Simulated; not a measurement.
Structure search for HfTe5Mo

Method: DFT PBE, scalar-relativistic, plane waves, PAW. All cells share a 420 eV cutoff and Γ-centred k meshes spaced at most about 0.3 Å⁻¹ (about 0.25 or finer for metals, 2π included). Spin is collinear in cells that carry moments; the others ran without spin or lost their moments.

Energies over the elements count from the elements' standard structures at the same level, with no fitted energy shifts.

These are static total energies at zero pressure. The comparison covers the computed candidates alone. Weakly bound directions are ill-defined at this level, which has no dispersion term (P2_1/m, P3m1), and this can change margins and order among such cells. These runs have no spin–orbit coupling, which can matter for Hf and Te. The reference form of Te is held partly by dispersion forces, which this level lacks. Another magnetic order may lie lower.

Invented guesses were relaxed alike, and ends that match in structure, energy and magnetic state were merged. ΔE counts from the first row. Coordination counts Te atoms around Hf and Mo (those within 1.25 times the shortest such distance or 1.15 times the sum of covalent radii; a plus sign parts nearer from farther groups). The ends were matched against large subsets of the Crystallography Open Database and the Materials Project, so a missing match doesn't prove that a structure is unreported.

| # | reached from | type and space group | atoms | Å³/atom | coordination | ΔE (meV/atom) | gap on mesh (eV) | moments | in databases |
| --- | --- | --- | --- | --- | --- | --- | --- | --- | --- |
| 1 | a cell proposed by chemical analogy | P2_1/m (No. 11) | 14 | 30.1 | Hf 6+2, Mo 6 | 0 | 0.00 | none | no match |
| 2 | a cell proposed by chemical analogy | P3m1 (No. 156) | 7 | 29.3 | Hf 6, Mo 6 | 127 | 0.00 | none | no match |
| 3 | TlAsPd5 type (P4/mmm) | P4/mmm (No. 123) | 7 | 25.4 | Hf 12, Mo 8 | 561 | 0.00 | parallel, 0.6 μB | no match |

The lowest: Space group P2_1/m (No. 11), monoclinic, a = 6.079 Å, b = 3.721 Å, c = 18.665 Å, β = 94.5°. Around Hf lie 6 Te at 2.93–2.95 Å, 2 Te at 3.25 Å and 2 Hf at 3.72 Å; Te on its first site has 3 Mo at 2.71–2.74 Å; Te on its second site is surrounded by 3 Mo at 2.79–2.85 Å; Te on its third site is surrounded by 1 Te at 2.93 Å, 2 Hf at 2.95 Å and 1 Te at 3.15 Å; around Mo lie 6 Te at 2.71–2.85 Å and 2 Mo at 2.86 Å; 2 more sites not described. Its energy over the elements is −0.43 eV/atom. It lies below the elements, which doesn't yet make it stable against other compounds or structures. An observed structure of this formula, if there is one, may be missing.

Space group P2_1/m (No. 11). a = 6.079 Å, b = 3.721 Å, c = 18.665 Å, α = 90.00°, β = 94.45°, γ = 90.00°
```json
{"atom": "Hf", "site": "2e", "symmetry": "m", "x": "0.2722", "y": "0.2500", "z": "0.5917"}
{"atom": "Te", "site": "2e", "symmetry": "m", "x": "0.8865", "y": "0.2500", "z": "0.8893"}
{"atom": "Te", "site": "2e", "symmetry": "m", "x": "0.5998", "y": "0.2500", "z": "0.0780"}
{"atom": "Te", "site": "2e", "symmetry": "m", "x": "0.5350", "y": "0.7500", "z": "0.6860"}
{"atom": "Te", "site": "2e", "symmetry": "m", "x": "0.0529", "y": "0.7500", "z": "0.6853"}
{"atom": "Te", "site": "2e", "symmetry": "m", "x": "0.2428", "y": "0.7500", "z": "0.4700"}
{"atom": "Mo", "site": "2e", "symmetry": "m", "x": "0.1789", "y": "0.2500", "z": "0.0068"}
```

The second: Space group P3m1 (No. 156), trigonal, a = 3.629 Å, c = 17.970 Å. Hf has 6 Te at 2.85–2.87 Å and 6 Hf at 3.63 Å; Te on its first site is surrounded by 3 Hf at 2.87 Å; around Te on its second site lie 3 Hf at 2.85 Å and 9 Te at 3.63–3.73 Å; Mo is surrounded by 6 Te at 2.75 Å; 3 more sites not described. Counting Te atoms around Hf and Mo, the first has Hf 6+2, Mo 6 and the second has Hf 6, Mo 6. The first holds Te–Te pairs (shortest 2.93 Å); in the second the shortest Te–Te distance is 3.56 Å. Cells relaxed within their symmetry can be saddle points. Some structure types and database cells were kept out of the candidates from the start, so a known form may be missing.
